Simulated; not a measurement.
# LaSe (rocksalt): exact exchange against the cheap answer (a further series)

Aim: see how the gap and pressure of LaSe (rocksalt) move with the amount and range of exact exchange, and what each run costs.

Computed with an electronic-structure code (DFT at several levels, plane waves, PAW, unless a step's input says otherwise).

## 1. Starting point

Symmetry: Fm-3m, No. 225, cubic system. The conventional cell has a = 6.048 Å, b = 6.048 Å, c = 6.048 Å, α = 90.00°, β = 90.00°, γ = 90.00°. Around La (site symmetry m-3m) lie 6 Se at 3.02 Å. Se (site symmetry m-3m) has 6 La at 3.02 Å as nearest neighbours.

Structure file:

```
CELL_PARAMETERS angstrom
0.00000 3.02400 3.02400
3.02400 0.00000 3.02400
3.02400 3.02400 0.00000
ATOMIC_POSITIONS crystal
La 0.50000 0.50000 0.50000
Se 0.00000 0.00000 0.00000
```

At PBE, an earlier run found 2.03 GPa for this cell of 27.653 Å³/atom (6×6×6 mesh), metallic.

The cell stays fixed from here on.

Levels to run, all on a 6×6×6 mesh: PBE0 form (fraction 0.35); PBE0; revPBE0. Hardware: 4 threads of Intel Xeon Platinum 8175M at 2.50GHz (Skylake/Cascade Lake), shared host.

An earlier series ran PBE on this mesh: volume 27.653 Å³/atom, pressure 2.03 GPa, metallic.

## 2. PBE0 form (fraction 0.35)

Contents of input.yaml:

```yaml
crystal:
  lattice:
    - [0.0, 3.0240000793, 3.0240000793]
    - [3.0240000793, 0.0, 3.0240000793]
    - [3.0240000793, 3.0240000793, 0.0]
  atoms:
    - { symbol: La, position: [0.5, 0.5, 0.5] }
    - { symbol: Se, position: [0.0, 0.0, 0.0] }
basis:
  ecutwfc: 420
  ecutrho_ratio: 4
kpoints:
  mp_grid: { grid: [6, 6, 6] }
hamiltonian:
  xc: { exchange: pbe, correlation: pbe, exx: { coeff: 0.35 } }
scf:
  occupations: { method: gaussian, width: 0.05 }
  n_extra_bands: 9
output:
  forces: true
  stress: true
  eigenvalues: true
  populations: true
  hubbard: { sites: [{ species: La, l: f }] }
  dos: { projected: true, de: 0.02 }
```

Run with:

```console
dft run input.yaml --threads 4 --pin off --max-ram 6144MiB --backend cpu --events-out ev --progress --plain --runs-dir out
```

What it wrote:

```text
Warning: output.stress: scf.convergence.dr2_threshold = 1e-7 eV (the SCF's general default) is looser than the 2e-10 eV advised for a printed stress (1e-10 eV for each atom of the cell: 2). What an SCF threshold leaves in a stress goes as its square root, and in the free energy as the threshold itself, and one threshold admits the most on a small cell: of the crystals measured, under no hybrid functional and no lock of the moments, on runs that ended without the residual-converged pass, on stresses that held no estimate of that error, the worst erred by over 100 MPa in a component at 1e-7 eV an atom and by under 5 at 1e-10. Set scf.convergence.dr2_threshold to 2e-10 eV or tighter. The threshold is an SCF's pass mark: one that does not reach it within its budget of iterations ends unconverged, or closes short of it on a stop that the run arms, and scf.convergence.dr2_threshold's page says what that costs each kind of run
Warning: output.stress: scf.exx.energy_threshold = 1e-6 eV is looser than the 2e-8 eV advised for a stress under a hybrid functional (1e-8 eV for each atom of the cell: 2). Every SCF of the exchange loop can meet its threshold on dr2 while the loop round them stops early: no threshold on dr2 bounds what that leaves in the stress. Set scf.exx.energy_threshold to 2e-8 eV or tighter. The threshold is the loop's pass mark: a loop that does not reach it within its budget of cycles ends unconverged, and scf.exx.energy_threshold's page has the law
Warning: RAYON_NUM_THREADS=4 ignored (pool sized by the plan → 4); use --threads N
La: projections on atomic orbitals take those of the free atom [Kr 4d10] 4f0 5s2 5p6 5d1 6s2, of charge +0.00 (hamiltonian.pseudopotentials.projection_atoms); the dataset's partial waves leave at most 1.9e-5 of an orbital's norm unspanned inside its sphere
scf.n_extra_bands = 9 over 14 filled bands (N_el = 27.0): the run solves 23 bands
Engine: dft, x86_64-unknown-linux-gnu
Pseudopotentials: kind: paw
Pseudopotential: La, paw, valence charge 11, recommended cutoff 420 eV (normal), La.paw
Pseudopotential: Se, paw, valence charge 16, recommended cutoff 420 eV (normal), Se.paw
Functional definition: unnamed
  parameter a_1 = 0.35
  exchange = (1 - a_1)*pbe_x + a_1*exact_x
  correlation = pbe_c
Crystal: 2 atoms, lattice volume = 55.306 Å³
Basis set: ecut = 420 eV, 1067 PW (Γ), exchange–correlation on 60×60×60 points (8 copies of the dense FFT grid, shifted against one another)
Bands: 23, of which v1, the nominal top of the filled ones, is band 14 counted from 1 (13 counted from 0)
Symmetry: 48 space group operations
Space group: Fm-3m (ITA 225), of the structure as read, at distance tolerance 3.8e-5 Å
k-points: 16 of 216
Non-local potential: La, projectors of the file, l = 0: 3, l = 1: 2, l = 2: 2, l = 3: 3
Non-local potential: Se, projectors of the file, l = 0: 2, l = 1: 2, l = 2: 3, l = 3: 1
PAW form: soft (Blöchl's): semilocal exchange-correlation on the pseudo side does not see the compensation charge
PAW frozen core: La, regenerated for the run's functional, and the local potential with it (the file was generated under x = pbe(κ = 0.804, μ = 0.2195149727645171), c = pbe(β = 0.06672455060314922))
PAW frozen core: Se, regenerated for the run's functional, and the local potential with it (the file was generated under x = pbe(κ = 0.804, μ = 0.2195149727645171), c = pbe(β = 0.06672455060314922))
PAW one-centre angular grid: La, 590 points (default); XC on 64 Gauss nodes
PAW one-centre angular grid: Se, 590 points (default); XC on 64 Gauss nodes
Initial density: superposition of atomic densities (neutral atoms: chi_scale 0, normalization atom), corrected by the library's trained network
Initial wavefunctions: pseudopotential atomic-orbital guess
Functional: x = pbe(κ = 0.804, μ = 0.2195149727645171), c = pbe(β = 0.06672455060314922), warm-up for x = 0.65 pbe(κ = 0.804, μ = 0.2195149727645171) + 0.35 exact, c = pbe(β = 0.06672455060314922)
SCF iter   1: F=—  HF=-11723.171503 eV  |F-HF|=—  |Δ(HF+E_count)|=         —  Δρ=2.45e-3  dr2=3.57e-3  ethr=1.77e-3  ⟨swp⟩=5.0  Hψ=1463  notcnv=0
preconditioner: auto → none  [insulator: Δε(μ)=0.061 eV  Ē_g=12.165 eV  σ=0.050 eV  W_gap=0.53  n_scr=14 (ndim 8)  ℏωp=19.3 eV  f_vac=0.000  D(μ)=1.33/eV (n_scr^D=14)]
iter 2 solved again at ethr=7.78e-7 eV; its pass at ethr=1.32e-5 eV (dr2=2.10e-4 eV) is discarded
SCF iter   2: F=—  HF=-11723.170534 eV  |F-HF|=—  |Δ(HF+E_count)|=   9.70e-4  Δρ=5.79e-4  dr2=2.15e-4  ethr=7.78e-7  ⟨swp⟩=3.4  Hψ=1783  notcnv=0
preconditioner: auto → Kerker (q_TF=auto, 2.421 Å⁻¹)  [metal: Δε(μ)=0.031 eV  Ē_g=12.114 eV  σ=0.050 eV  W_gap=0.32  n_scr=14 (ndim 8)  ℏωp=19.3 eV  f_vac=0.000  D(μ)=1.50/eV (n_scr^D=14)]
SCF iter   3: F=—  HF=-11723.170509 eV  |F-HF|=—  |Δ(HF+E_count)|=   2.48e-5  Δρ=3.36e-4  dr2=5.16e-5  ethr=7.78e-7  ⟨swp⟩=2.9  Hψ=616  notcnv=0
SCF iter   4: F=—  HF=-11723.170521 eV  |F-HF|=—  |Δ(HF+E_count)|=   1.25e-5  Δρ=6.70e-5  dr2=1.34e-6  ethr=1.91e-7  ⟨swp⟩=4.3  Hψ=706  notcnv=0
SCF iter   5: F=—  HF=-11723.170522 eV  |F-HF|=—  |Δ(HF+E_count)|=   7.29e-7  Δρ=3.29e-5  dr2=3.81e-7  ethr=4.98e-9  ⟨swp⟩=4.4  Hψ=852  notcnv=0
SCF iter   6: F=—  HF=-11723.170522 eV  |F-HF|=—  |Δ(HF+E_count)|=   2.74e-7  Δρ=9.15e-6  dr2=5.49e-8  ethr=1.41e-9  ⟨swp⟩=3.4  Hψ=667  notcnv=0
SCF iter   7: F=—  HF=-11723.170522 eV  |F-HF|=—  |Δ(HF+E_count)|=   2.07e-9  Δρ=1.82e-6  dr2=2.27e-9  ethr=2.03e-10  ⟨swp⟩=3.8  Hψ=684  notcnv=0
SCF iter   8: F=—  HF=-11723.170522 eV  |F-HF|=—  |Δ(HF+E_count)|=   2.53e-9  Δρ=1.01e-6  dr2=9.61e-10  ethr=8.40e-12  ⟨swp⟩=4.6  Hψ=923  notcnv=0
SCF iter   9: F=-11723.170522 eV  HF=-11723.170522 eV  |F-HF|=1.82e-12  |Δ(HF+E_count)|=  2.93e-10  Δρ=1.15e-7  dr2=5.71e-12  ethr=3.56e-12  ⟨swp⟩=3.6  Hψ=709  notcnv=0
SCF 1 converged in 9 iterations: F = -11723.170522 eV  dr2 = 5.71e-12
Initial density: handed on by an earlier stage of this run
Initial wavefunctions: those handed on with the density
Functional: x = 0.65 pbe(κ = 0.804, μ = 0.2195149727645171) + 0.35 exact, c = pbe(β = 0.06672455060314922)
Frozen-core exchange: fock
[... 2 lines left out ...]
preconditioner: auto → none  [insulator: Δε(μ)=0.102 eV  Ē_g=9.890 eV  σ=0.050 eV  W_gap=0.64  n_scr=14 (ndim 8)  ℏωp=13.2 eV  f_vac=0.000  D(μ)=0.33/eV (n_scr^D=0)]
[... 5 lines left out ...]
SCF 2 converged in 6 iterations: F = -11730.217099 eV  dr2 = 7.58e-9
hybrid outer 1: dexx = +3.250e-2 eV, tail = 2.71e-2 eV
Frozen-core exchange: fock
[... 1 line left out ...]
preconditioner: auto → none  [insulator: Δε(μ)=0.229 eV  Ē_g=9.382 eV  σ=0.050 eV  W_gap=0.67  n_scr=14 (ndim 8)  ℏωp=13.2 eV  f_vac=0.000  D(μ)=0.29/eV (n_scr^D=0)]
[... 3 lines left out ...]
SCF 3 stopped early in 4 iterations: F = -11730.256577 eV  dr2 = 4.56e-5
hybrid outer 2: dexx = +1.728e-3 eV, tail = 4.82e-4 eV, Δε = 1.21e-1 eV (about 1.17e-2 eV left of the loop's levels)
Frozen-core exchange: fock
SCF iter   1: F=—  HF=-11730.256383 eV  |F-HF|=—  |Δ(HF+E_count)|=         —  Δρ=6.04e-5  dr2=1.22e-5  ethr=1.95e-6  ⟨swp⟩=5.6  Hψ=1020  notcnv=0
preconditioner: auto → none  [insulator: Δε(μ)=0.240 eV  Ē_g=9.323 eV  σ=0.050 eV  W_gap=0.67  n_scr=14 (ndim 8)  ℏωp=13.2 eV  f_vac=0.000  D(μ)=0.29/eV (n_scr^D=0)]
SCF iter   2: F=—  HF=-11730.256382 eV  |F-HF|=—  |Δ(HF+E_count)|=   4.40e-7  Δρ=2.23e-5  dr2=9.92e-6  ethr=8.43e-9  ⟨swp⟩=4.1  Hψ=799  notcnv=0
SCF iter   3: F=—  HF=-11730.256382 eV  |F-HF|=—  |Δ(HF+E_count)|=   2.09e-8  Δρ=4.49e-6  dr2=9.84e-6  ethr=3.65e-10  ⟨swp⟩=4.1  Hψ=985  notcnv=0
SCF iter   4: F=—  HF=-11730.256611 eV  |F-HF|=—  |Δ(HF+E_count)|=   2.29e-4  Δρ=2.64e-5  dr2=3.08e-7  ethr=1.80e-11  ⟨swp⟩=7.1  Hψ=1779  notcnv=0  defer=11  reapply=1
SCF iter   5: F=—  HF=-11730.256611 eV  |F-HF|=—  |Δ(HF+E_count)|=   6.26e-8  Δρ=5.74e-6  dr2=1.44e-7  ethr=1.80e-11  ⟨swp⟩=4.3  Hψ=1058  notcnv=0
SCF iter   6: F=—  HF=-11730.256611 eV  |F-HF|=—  |Δ(HF+E_count)|=   4.78e-9  Δρ=1.51e-6  dr2=1.32e-7  ethr=1.80e-11  ⟨swp⟩=4.0  Hψ=717  notcnv=0
SCF iter   7: F=—  HF=-11730.256612 eV  |F-HF|=—  |Δ(HF+E_count)|=   9.17e-7  Δρ=6.90e-6  dr2=1.96e-8  ethr=2.26e-12  ⟨swp⟩=6.6  Hψ=1631  notcnv=0  defer=2  reapply=4
SCF iter   8: F=-11730.256612 eV  HF=-11730.256612 eV  |F-HF|=9.28e-11  |Δ(HF+E_count)|=   4.60e-9  Δρ=3.68e-7  dr2=7.36e-9  ethr=2.26e-12  ⟨swp⟩=4.6  Hψ=862  notcnv=0
SCF 4 converged in 8 iterations: F = -11730.256612 eV  dr2 = 7.36e-9
  Residual-converged pass: ⟨swp⟩=2.2  Hψ=555  notcnv=0  max |occ|·‖R‖ = 2.3e-6 eV (tolerance 2.4e-6 eV)  dr2=7.36e-9  dr2_onsite=2.83e-11  max |Δocc| = 6.2e-13
hybrid outer 3: dexx = +3.970e-6 eV, tail = 1.30e-6 eV, Δε = 1.01e-2 eV (about 3.20e-4 eV left of the loop's levels)
Frozen-core exchange: fock
SCF iter   1: F=—  HF=-11730.256612 eV  |F-HF|=—  |Δ(HF+E_count)|=         —  Δρ=2.15e-6  dr2=2.15e-9  ethr=5.46e-10  ⟨swp⟩=7.7  Hψ=1207  notcnv=0
preconditioner: auto → none  [insulator: Δε(μ)=0.241 eV  Ē_g=9.319 eV  σ=0.050 eV  W_gap=0.67  n_scr=14 (ndim 8)  ℏωp=13.2 eV  f_vac=0.000  D(μ)=0.29/eV (n_scr^D=0)]
SCF iter   2: F=-11730.256612 eV  HF=-11730.256612 eV  |F-HF|=5.46e-12  |Δ(HF+E_count)|=  6.31e-10  Δρ=2.84e-7  dr2=4.66e-10  ethr=5.94e-12  ⟨swp⟩=4.1  Hψ=754  notcnv=0
SCF 5 converged in 2 iterations: F = -11730.256612 eV  dr2 = 4.66e-10
  Residual-converged pass: ⟨swp⟩=2.9  Hψ=659  notcnv=0  max |occ|·‖R‖ = 2.3e-6 eV (tolerance 2.4e-6 eV)  dr2=4.66e-10  dr2_onsite=6.92e-12  max |Δocc| = 1.1e-13
hybrid outer 4: dexx = +1.926e-9 eV, tail = 9.70e-10 eV, Δε = 1.12e-4 eV (about 2.72e-5 eV left of the loop's levels), ΔF = 2.85e-29 eV/Å (tail 1.29e-29)
hybrid SCF converged: 4 outer / 20 inner (+9 warm-up), last move |dexx| = 1.93e-9 eV, tail = 9.70e-10 eV
Stability not checked: this state was not tested for a lower state beside it, because the functional holds exact exchange (a hybrid, or Hartree-Fock), whose exchange loop this test does not read (fock_operator; see scf.lower_state_search)
Free energy (F): -11730.256612 eV
Frozen-core exchange: fock
Harris-Foulkes:  -11730.256612 eV  (|F-HF|=5.46e-12)
Internal energy: -11730.256255 eV  (E = F + TS)
E sigma→0 (E₀):  -11730.256433 eV
Entropy (-TS):   -0.000357 eV (-0.179 meV/atom)
Fermi energy:    12.796738 eV
--- Per-component energies (eV) ---
  E_band       = -480.066635
  E_kinetic    = 311.679419
  E_local      = -2797.875679  (includes V_loc(G=0)·N_el)
  E_nonlocal   = -503.596400
  E_hartree    = 1352.122436
  E_xc         = -167.321080
  E_vxc        = -169.692561  (∫ρ·V_xc dr)
  E_exx        = -142.049265  (= α·E_x^exact, valence–valence)
  E_paw        = -7267.122734  (= ΣΔE_a)
  E_vpaw       = 259.272879  (= ΣTr[D̂ρ^β])
  E_aug_tail   = -0.000623  (compensation charges beyond the density's cutoff)
  E_ewald      = -2514.317766
  E_core_change = -1.774561  (= ΣΔE_core)
  E_smearing   = -0.000357  (= −TS)
  E_closure    = -0.000001  (closes the sum)
  Σ components = -11730.256612   (vs F -11730.256612, Δ=0.00e0)
--- Forces (eV/Å), atoms counted from 1 ---
  atom   1  La     0.00000000    -0.00000000     0.00000000
  atom   2  Se     0.00000000     0.00000000     0.00000000
  max |Σ_I F_I| component: 3.21e-29 eV/Å
--- Stress (GPa, compression-positive) ---
        0.692037       0.000000       0.000000
        0.000000       0.692037      -0.000000
        0.000000      -0.000000       0.692037
  P = ⅓ Tr σ = 0.6920 GPa (6.920 kbar)
--- Band table (eV; the first three rows and the last of 16) ---
  k-point 0: bands = ["-42.5465", "-42.5465", "-42.5408", "-42.5408", "-42.5408", "-25.5498", "-7.5087", "-7.5087", "-7.5087", "-4.7318", "8.1248", "8.1248", "8.1248", "12.8120", "12.8120", "12.8120", "14.2247", "14.2247", "14.4287", "16.0802", "17.5864", "17.5864", "17.5864"]
  k-point 1: bands = ["-42.5465", "-42.5465", "-42.5408", "-42.5408", "-42.5408", "-25.5331", "-7.8979", "-7.5152", "-7.5152", "-4.2400", "7.0142", "7.4999", "7.4999", "12.5713", "13.5092", "13.5092", "15.2772", "15.2772", "15.7357", "16.7214", "17.5544", "17.5544", "17.5926"]
  k-point 2: bands = ["-42.5465", "-42.5465", "-42.5407", "-42.5407", "-42.5407", "-25.5015", "-8.4774", "-7.5331", "-7.5331", "-3.4405", "5.4648", "6.6025", "6.6025", "13.7425", "14.8497", "14.8497", "16.9001", "16.9001", "17.2516", "17.3277", "17.3277", "17.3913", "17.6049"]
  k-point 15: bands = ["-42.5464", "-42.5464", "-42.5408", "-42.5407", "-42.5406", "-25.4637", "-8.0501", "-7.9280", "-7.8564", "-4.0789", "6.5645", "6.9743", "7.2370", "11.6132", "15.2296", "16.3014", "16.9323", "17.0619", "17.1756", "17.4729", "17.5226", "17.6423", "17.7157"]
--- Löwdin populations: 2 sites ---
  site symbol       q [e]
     0     La     10.6998
     1     Se     16.2382
  spilling = 0.002295 (of n_electrons = 27.000000)
--- Occupation matrices: 1 shell (Löwdin-built; ε = 2.00e-2, provisional) ---
  La0 f_4F: site group Oh (m-3m)
  La0 f_4F -      Tr n = 0.0697  λ = 0.006 0.006 0.006 0.006 0.015 0.015 0.015  [7× z3 0.14 (T1u 0.43) T1u(0.43)]
  Tr n, λ and their labels are of the run-group-symmetrised matrices; stabiliser: 96 of 96 elements of G0×{1,Θ} (closed), max defect 6.6e-17 at τ = 4.2e-3
```

It took 34 s on 4 threads of Intel Xeon Platinum 8175M at 2.50GHz (Skylake/Cascade Lake), shared host; peak memory 2 GiB.

Result: volume 27.653 Å³/atom, pressure 0.69 GPa, no gap.

The density of states, summed over windows 1 eV wide (Fermi level at zero):

| from | to | total | La 5d | La 4f | Se 4p |
| --- | --- | --- | --- | --- | --- |
| -7 | -6 | 2.27 | 0.47 | 0.02 | 1.59 |
| -6 | -5 | 2.93 | 0.51 | 0.06 | 2.24 |
| -5 | -4 | 0.05 | 0.00 | 0.00 | 0.04 |
| -4 | -3 | 0.00 | 0.00 | 0.00 | 0.00 |
| -3 | -2 | 0.10 | 0.09 | 0.00 | 0.00 |
| -2 | -1 | 0.34 | 0.29 | 0.01 | 0.03 |
| -1 | 0 | 0.60 | 0.47 | 0.04 | 0.05 |
| 0 | 1 | 0.82 | 0.59 | 0.08 | 0.06 |
| 1 | 2 | 0.83 | 0.59 | 0.09 | 0.03 |
| 2 | 3 | 2.17 | 1.42 | 0.36 | 0.09 |
| 3 | 4 | 3.88 | 1.81 | 1.39 | 0.17 |

Below -7 eV the file holds 0.7 more states, down to its end at -10 eV.

The projection uses the shells of the potentials' files: it has no valence p orbitals on La, so such weight is missing from the shares.

(Part 1 of 3 ends here.)
